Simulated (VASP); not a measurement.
## VASP 6.6.1 run: AlAs

INCAR

```
ISMEAR = -4
ALGO = Normal
AMIX = 0.6
LREAL = .FALSE.
PREC = Accurate
EDIFF = 1E-7
ISIF = 2
ENCUT = 520
LWAVE = .FALSE.
LCHARG = .FALSE.
METAGGA = R2SCAN
IBRION = -1
NELM = 120
SIGMA = 0.3
NSW = 0
LASPH = .TRUE.
NBANDS = 11
```

KPOINTS

```
KPOINTS created by Atomic Simulation Environment
0
Gamma
8 8 8
0 0 0
```

POSCAR

```
Al As
 1.0000000000000000
     0.0000000000000000    2.8389246376776147    2.8389246376776147
     2.8389246376776147    0.0000000000000000    2.8389246376776147
     2.8389246376776147    2.8389246376776147    0.0000000000000000
 Al  As
   1   1
Cartesian
  0.0000000000000000  0.0000000000000000 -0.0000000000000000
  1.4194623188388074  1.4194623188388074  1.4194623188388074
```

The recommended PBE PAW datasets give the neutral cell 8 valence electrons.

Command

```
mpirun -np 1 vasp_std
```

OSZICAR

```
N       E                     dE             d eps       ncg     rms          rms(c)
DAV:   1     0.123624863281E+01    0.12362E+01   -0.31033E+03   638   0.564E+02
DAV:   2    -0.228850188715E+02   -0.24121E+02   -0.23281E+02   818   0.921E+01
DAV:   3    -0.239319258791E+02   -0.10469E+01   -0.10453E+01   789   0.191E+01
DAV:   4    -0.239400123802E+02   -0.80865E-02   -0.80859E-02   730   0.206E+00
DAV:   5    -0.239401789333E+02   -0.16655E-03   -0.16655E-03   805   0.281E-01    0.434E+00
DAV:   6    -0.226697323735E+02    0.12704E+01   -0.11261E+00   704   0.440E+00    0.200E+00
DAV:   7    -0.226916424573E+02   -0.21910E-01   -0.57759E-02   722   0.142E+00    0.107E+00
DAV:   8    -0.226953732213E+02   -0.37308E-02   -0.69128E-03   800   0.565E-01    0.177E-01
DAV:   9    -0.226953415002E+02    0.31721E-04   -0.17045E-04   716   0.842E-02    0.111E-01
DAV:  10    -0.226953840182E+02   -0.42518E-04   -0.34140E-05   760   0.434E-02    0.768E-03
DAV:  11    -0.226953862805E+02   -0.22622E-05   -0.86675E-07   758   0.654E-03    0.338E-03
DAV:  12    -0.226953874789E+02   -0.11985E-05   -0.41406E-08   539   0.148E-03    0.592E-04
DAV:  13    -0.226953873737E+02    0.10528E-06   -0.68276E-09   409   0.677E-04    0.108E-03
DAV:  14    -0.226953876172E+02   -0.24352E-06   -0.15728E-09   385   0.276E-04    0.254E-04
DAV:  15    -0.226953876672E+02   -0.50005E-07   -0.57095E-10   391   0.153E-04
   1 F= -.22695388E+02 E0= -.22695388E+02  d E =0.000000E+00
```

From OUTCAR

```
k-points           NKPTS =     29   k-points in BZ     NKDIM =     29   number of bands    NBANDS=     11

   NELECT =       8.0000    total number of electrons

   dimension x,y,z NGX =    30 NGY =   30 NGZ =   30
   dimension x,y,z NGXF=    60 NGYF=   60 NGZF=   60

  energy-cutoff  :      520.00
  volume of cell :       45.76
      direct lattice vectors                 reciprocal lattice vectors
     0.000000000  2.838924638  2.838924638    -0.176123027  0.176123027  0.176123027
     2.838924638  0.000000000  2.838924638     0.176123027 -0.176123027  0.176123027
     2.838924638  2.838924638  0.000000000     0.176123027  0.176123027 -0.176123027

 k-points in reciprocal lattice and weights: KPOINTS created by Atomic Simulation Env
   0.00000000  0.00000000  0.00000000       0.002
   0.12500000  0.00000000  0.00000000       0.016
   0.25000000  0.00000000  0.00000000       0.016
   0.37500000  0.00000000  0.00000000       0.016
   0.50000000  0.00000000  0.00000000       0.008
   0.12500000  0.12500000  0.00000000       0.012
   0.25000000  0.12500000  0.00000000       0.047
   0.37500000  0.12500000  0.00000000       0.047
   ...

 E-fermi :   3.6643

 k-point     1 :       0.0000    0.0000    0.0000
  band No.  band energies     occupation
      1      -8.6790      2.00000
      2       3.5888      2.00000
      3       3.5888      2.00000
      4       3.5888      2.00000
      5       6.2189      0.00000
      6       8.2827      0.00000
      7       8.2827      0.00000
      8       8.2827      0.00000
      9      13.0921      0.00000
     10      13.0921      0.00000
     11      13.2796      0.00000

 k-point     2 :       0.1250    0.0000    0.0000
  band No.  band energies     occupation
      1      -8.5206      2.00000
      2       2.2028      2.00000
      3       3.4262      2.00000
      4       3.4262      2.00000
      5       6.8982      0.00000
      6       8.5741      0.00000
      7       8.5741      0.00000
      8       8.7372      0.00000
      9      12.5089      0.00000
     10      12.5089      0.00000
     11      13.9939      0.00000

 k-point     3 :       0.2500    0.0000    0.0000
  band No.  band energies     occupation
      1      -8.0816      2.00000
      2       0.1924      2.00000
      3       3.1018      2.00000
      4       3.1018      2.00000
      5       6.6870      0.00000
      6       8.9278      0.00000
      7       8.9278      0.00000
      8      10.6012      0.00000
      9      12.4269      0.00000
     10      12.4269      0.00000
     11      13.7315      0.00000

 k-point     4 :       0.3750    0.0000    0.0000
  band No.  band energies     occupation
      1      -7.5154      2.00000
      2      -1.4099      2.00000
      3       2.8400      2.00000
      4       2.8400      2.00000
      5       6.3344      0.00000
      6       8.8073      0.00000
      7       8.8073      0.00000
      8      11.9200      0.00000
      9      13.7990      0.00000
     10      13.7990      0.00000
     11      14.0890      0.00000

 k-point     5 :       0.5000    0.0000    0.0000
  band No.  band energies     occupation
      1      -7.2141      2.00000
      2      -2.0670      2.00000
      3       2.7444      2.00000
      4       2.7444      2.00000
      5       6.2023      0.00000
      6       8.6860      0.00000
      7       8.6860      0.00000
      8      11.9688      0.00000
      9      15.5823      0.00000
     10      15.9092      0.00000
     11      15.9092      0.00000

 ...

  Total       -0.0108123     -0.0108123     -0.0108123      0.0000000      0.0000000     -0.0000000
  in kB       -0.3785623     -0.3785623     -0.3785623      0.0000000      0.0000000     -0.0000000
  external PRESSURE =      -0.3785623 kB  Pullay stress =       0.0000000 kB

 POSITION                                       TOTAL-FORCE (eV/Angst)
 -----------------------------------------------------------------------------------
      0.00000      0.00000      0.00000         0.000000     -0.000000      0.000000
      1.41946      1.41946      1.41946        -0.000000      0.000000     -0.000000
 -----------------------------------------------------------------------------------
    total drift:                               -0.000002     -0.000002     -0.000002

  FREE ENERGIE OF THE ION-ELECTRON SYSTEM (eV)
  ---------------------------------------------------
  free  energy   TOTEN  =       -22.6953876672 eV

  energy  without entropy=      -22.6953876672  energy(sigma->0) =      -22.69538767
```

It converged. Results: gap between bands v and c on the k mesh 1.81 eV; least direct gap on the k mesh 2.63 eV; pressure 0.0 GPa. Band v is the last that the valence electrons fill when counted band by band, and c is the next.

On sound settings r²SCAN gives a gap of 1.81 eV on its mesh and a pressure of 0.0 GPa for the intended cell.

The run took about 54 s on one core of a shared host (Intel Xeon Platinum 8488C) and held 0.17 GiB at most.
